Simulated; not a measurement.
**RaAlGeH (space group P3m1, from a cell of BaAlGeH)**

Method: PBE, scalar-relativistic; no spin polarisation; PAW, 600 eV, Γ-centred 10×10×6 mesh, 0.05 eV Gaussian smearing. The datasets are the program's generated set soft_2.

```
Ra Al Ge H
1.0
     4.42186    0.00000    0.00000
    -2.21093    3.82944    0.00000
     0.00000    0.00000    5.46014
Ra Al Ge H
1 1 1 1
Cartesian
  0.0000 0.0000 0.0305
  2.2109 1.2765 2.9637
  0.0000 2.5530 2.4952
  2.2109 1.2765 4.6933
```

The structure was built from a prototype; whether the compound forms in it isn't claimed.

The cell is relaxed to zero pressure at this level.

The cell has space group P3m1 (read at 0.01 Å). In it the stress is 0.02, 0.02, 0.00, 0.00, 0.00, 0.00 GPa and the largest force component 0.008 eV/Å. Each change below starts from this cell, without further relaxation. Stress is in GPa, positive in compression, in the order xx, yy, zz, yz, xz, xy; energies are counted from the cell above.

**Question.** One atom was moved along a Cartesian axis, and these forces appeared. Which atom, and about how far?
```tsv
atom	Fx (eV/Å)	Fy	Fz
Ra1	0.000	-0.248	0.005
Al2	0.000	0.072	-0.007
Ge3	0.000	0.066	0.003
H4	0.000	0.110	-0.001
```

**Answer.** Atom 1 (Ra) is moved by 0.08 Å along y; the energy changes by 10.1 meV per cell.

**Question.** What happens when atom 4 (H) is moved by 0.08 Å along z?

**Answer.** The energy changes by 16.0 meV per cell, and the force on it along the shift is -0.380 eV/Å (−F/u = 4.75 eV/Å²). Stress: 0.08, 0.08, -0.85, 0.00, 0.00, 0.00. The gap on the mesh goes from 0.79 eV to 0.82 eV.
```
atom  Fx (eV/Å)     Fy      Fz
 Ra1      0.000  0.000   0.000
 Al2      0.000  0.000   0.312
 Ge3      0.000  0.000   0.067
  H4      0.000  0.000  -0.380
```

**Question.** What stress follows from an engineering strain of -2 % in zz, atoms carried along?

**Answer.** 0.47, 0.47, 1.75, 0.00, 0.00, 0.00 GPa; the energy changes by 9.9 meV per cell. The gap on the mesh goes from 0.79 eV to 0.81 eV.
```tsv
atom	Fx (eV/Å)	Fy	Fz
Ra1	0.000	0.000	-0.006
Al2	0.000	0.000	-0.179
Ge3	0.000	0.000	0.005
H4	0.000	0.000	0.180
```
The change of the stress over the strain gives a clamped-atom stiffness of about 87 GPa for this component, a secant value that lies under the elastic constant in tension and over it in compression, by several per cent for each per cent of strain.
In a harmonic crystal the energy would rise by V(½Cε² − σ₀ε), with σ₀ the stress of the unstrained cell, = 10.1 meV, which matches.

**Question.** A single strain component, atoms carried along, gave the stress 0.20, -0.14, 0.01, -0.37, 0.00, 0.00. Which component, and about how large?

**Answer.** An engineering strain of 1 % in yz; the energy changes by 1.1 meV per cell.

**Question.** All atoms and the cell are disturbed at random:
```
CELL_PARAMETERS angstrom
4.43083 -0.05050 -0.00328
-2.25915 3.79640 0.00469
-0.00405 0.00435 5.45515
ATOMIC_POSITIONS crystal
Ra 0.99015 0.99559 0.00334
Al 0.67125 0.34507 0.54548
Ge 0.32704 0.65231 0.45777
H 0.67822 0.34037 0.85831
```
Give the energy change, the stress and the forces.

**Answer.** 51.0 meV per cell; stress 0.45, 1.61, 0.73, 0.06, -0.33, 0.86 GPa. The gap on the mesh goes from 0.79 eV to 0.41 eV.
```tsv
atom	Fx (eV/Å)	Fy	Fz
Ra1	0.090	0.156	0.081
Al2	0.009	-0.602	-0.190
Ge3	0.013	0.577	-0.016
H4	-0.112	-0.131	0.124
```

Semilocal functionals underestimate band gaps, commonly by a third or more. No spin–orbit coupling, a notable omission for heavy elements.

Run times: 6 timed runs behind this (PBE single point; inputs of 4 atoms) needed 33 s to 3.4 min of wall time each (median 75 s), on 2 threads (processor not recorded). Launch command: `dft run input.yaml --threads 2 --pin off --max-ram 2662MiB --backend cpu --events-out ev --progress --plain --runs-dir out`. The program was a development build.
